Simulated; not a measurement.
Geometry optimisation: input, command and trajectory.

```yaml
crystal:
  lattice:
    - [4.0785267952, 0.0, 0.0]
    - [-2.0392633976, 3.6041916476, 0.0]
    - [0.0, 0.0, 32.0]
  atoms:
    - { symbol: Gd, position: [0.0, 0.0, 0.5045093299], spin: 7.69 }
    - { symbol: Se, position: [0.3333333333, 0.6666666667, 0.5480468821] }
    - { symbol: Br, position: [0.6666666667, 0.3333333333, 0.4474437879] }
  periodic: [true, true, false]
basis:
  ecutwfc: 420
kpoints:
  mp_grid: { grid: [6, 6, 1] }
  band_path:
    path:
      - [0, 0, 0]
      - [0.5, 0, 0]
      - [0.3333333333333, 0.3333333333333, 0]
      - [0, 0, 0]
    npoints: 8
hamiltonian:
  xc: pbe
  dispersion: d3bj
  hubbard: { sites: [{ species: Gd, l: f, u_eff: 6.0 }] }
scf:
  occupations: { method: gaussian, width: 0.02 }
  lower_state_search: "off"
output:
  forces: true
  stress: true
  eigenvalues: true
  populations: true
  write_density: true
  write_potential: true
  elf: true
  volumetric_format: npy
magnetization:
  spin_polarized: true
relax:
  adjacent_minimum: "off"
  f_tol: 0.01
  max_steps: 40
```

```bash
dft run input.yaml --threads 4 --pin off --max-ram 10240MiB --backend cpu --events-out ev --progress --plain --runs-dir out
```

Method: DFT PBE+U+D3(BJ), scalar-relativistic, plane waves, PAW.

Of 3 frames 3 are shown, positions in Å and forces in eV/Å; the SCF threshold varies from step to step.

```xyz
3
Lattice="4.0785 0.0000 0.0000 -2.0393 3.6042 0.0000 0.0000 0.0000 32.0000" Properties=species:S:1:pos:R:3:forces:R:3 pbc="T T F" step=1 free_energy_over_end_meV_per_atom=1.38
Gd    0.0000    0.0000   16.1443    0.0000    0.0830   -0.0910
Se    0.0000    2.4028   17.5375    0.0000   -0.1120    0.1800
Br    2.0393    1.2014   14.3182    0.0000    0.0300   -0.0880
3
Lattice="4.0785 0.0000 0.0000 -2.0393 3.6042 0.0000 0.0000 0.0000 32.0000" Properties=species:S:1:pos:R:3:forces:R:3 pbc="T T F" step=2 free_energy_over_end_meV_per_atom=2.63 taken_back
Gd    0.0000    0.0077   16.1295    0.0000   -0.0520    0.2510
Se    0.0000    2.3781   17.5938    0.0000    0.0700   -0.3090
Br    2.0393    1.2184   14.2768    0.0000   -0.0170    0.0580
3
Lattice="4.0785 0.0000 0.0000 -2.0393 3.6042 0.0000 0.0000 0.0000 32.0000" Properties=species:S:1:pos:R:3:forces:R:3 pbc="T T F" step=3 free_energy_over_end_meV_per_atom=0.00
Gd    0.0000    0.0040   16.1410    0.0000    0.0050    0.0090
Se    0.0000    2.3887   17.5608    0.0000   -0.0060   -0.0090
Br    2.0393    1.2114   14.2981    0.0000    0.0010    0.0000
```

The run took 59 s on 4 threads of Arm Neoverse V1, on a shared host, peak memory 1.2 GiB.

The state reached may not be the lowest one. Spin-orbit coupling is left out, which matters for the bands of heavy elements. The sheet is a generated trial structure of the 1T type, which may not exist.
